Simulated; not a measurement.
Rocksalt LiBr, relaxed with r2SCAN. It is cubic, Fm-3m (No. 225); conventional cell a = 5.479 Å, 20.56 Å³ an atom. Li has 6 Br at 2.74 Å; Br has 6 Li at 2.74 Å.

The axes x, y and z are those of this cell:
```
CELL_PARAMETERS angstrom
0.00000 2.73957 2.73957
2.73957 0.00000 2.73957
2.73957 2.73957 0.00000
ATOMIC_POSITIONS crystal
Li 0.00000 0.00000 0.00000
Br 0.50000 0.50000 0.50000
```

Unstrained: PBE gives an indirect gap of 4.985 eV, from Γ–K (0.22 of the way from Γ) to Γ; the least direct gap is 4.991 eV at Γ. Least and direct gap differ so little that the kind isn't settled. The r2SCAN gap is indirect, 5.877 eV (Γ–K (0.22 of the way from Γ) to Γ), below the direct gap of 5.879 eV at Γ. Least and direct gap differ so little that the kind isn't settled. With HSE06 the valence top lies at Γ–K (0.22 of the way from Γ) and the conduction bottom at Γ, 6.209 eV higher; the smallest vertical gap, at Γ, is 6.213 eV. Least and direct gap differ so little that the kind isn't settled. Meshes: PBE 8×8×8, r2SCAN 8×8×8, HSE06 6×6×6. Strains are changes of length per length, and xy shears are angles. After each strain the atoms were relaxed again with r2SCAN within the symmetry that the strain leaves, so tilts or polar shifts that break it weren't tested; points keep the names that they have in the unstrained zone. (Simulation; spin polarisation is off.)

Question: Apply epitaxial -1.5 % in the xy plane, free normal strain +1.18 %. How far does the gap move, against the unstrained cell?

Answer: PBE: the gap goes from 4.985 to 5.027 eV (+0.042 eV); least and direct gap lie within 0.04 eV, so its kind isn't settled. r2SCAN: the gap goes from 5.877 to 5.924 eV (+0.047 eV); least and direct gap lie within 0.04 eV, so its kind isn't settled. HSE06: the gap goes from 6.209 to 6.252 eV (+0.043 eV); least and direct gap lie within 0.04 eV, so its kind isn't settled. The r2SCAN energy rises by 1.7 meV an atom.

Question: One strain changed the r2SCAN stress by xx +0.02, yy +0.02, zz -0.01, xy -0.53 GPa (compression positive) and the gap by -0.079 eV (PBE), -0.084 eV (r2SCAN), -0.083 eV (HSE06). Which kind of strain was it, and roughly how large?

Answer: Xy shear, engineering strain (angle) +2.5 %. The pattern of the stress gives the kind; the size needs the stiffness, so it is an estimate.

Question: One strain changed the r2SCAN stress by xx +0.48, yy +0.48, zz +1.41 GPa (compression positive) and the gap by +0.095 eV (PBE), +0.103 eV (r2SCAN), +0.100 eV (HSE06). Which kind of strain was it, and roughly how large?

Answer: Uniaxial -2.5 % along z, other directions held. The pattern of the stress gives the kind; the size needs the stiffness, so it is an estimate.

Question: One strain changed the r2SCAN stress by xx -1.03, yy -0.42, zz -0.42 GPa (compression positive) and the gap by -0.143 eV (PBE), -0.158 eV (r2SCAN), -0.154 eV (HSE06). Which kind of strain was it, and roughly how large?

Answer: Uniaxial +2.5 % along x, other directions held. The pattern of the stress gives the kind; the size needs the stiffness, so it is an estimate.

Question: Apply isotropic -0.5 % on every length. How far does the gap move, against the unstrained cell?

Answer: PBE: the gap goes from 4.985 to 5.053 eV (+0.068 eV). r2SCAN: the gap goes from 5.877 to 5.952 eV (+0.075 eV). HSE06: the gap goes from 6.209 to 6.281 eV (+0.072 eV). The r2SCAN energy rises by 0.4 meV an atom.

Spin-orbit coupling is left out.

Where an edge lies off the special points, it is a point of the mesh or the k point where a search put PBE's edge or least direct gap, reused for the other functionals, whose own edges may lie a little apart.

The meshes of the hybrids are coarse, so their gaps aren't converged to the digits shown.

Wall times with 2 atoms in the input: PBE single point (6 runs), 0.53 to 1.6 s each; r2SCAN single point (6 runs), 1.3 to 2.8 s each; HSE06 single point (6 runs), 17 to 37 s each. They ran on 4 threads of Arm Neoverse V1. Launch command: `dft run input.yaml --threads 4 --pin off --max-ram 4608MiB --backend cpu --events-out ev --progress --plain --runs-dir out`. The times give a sense of scale, and aren't a controlled comparison. The hosts were shared with other jobs. The program was a development build.
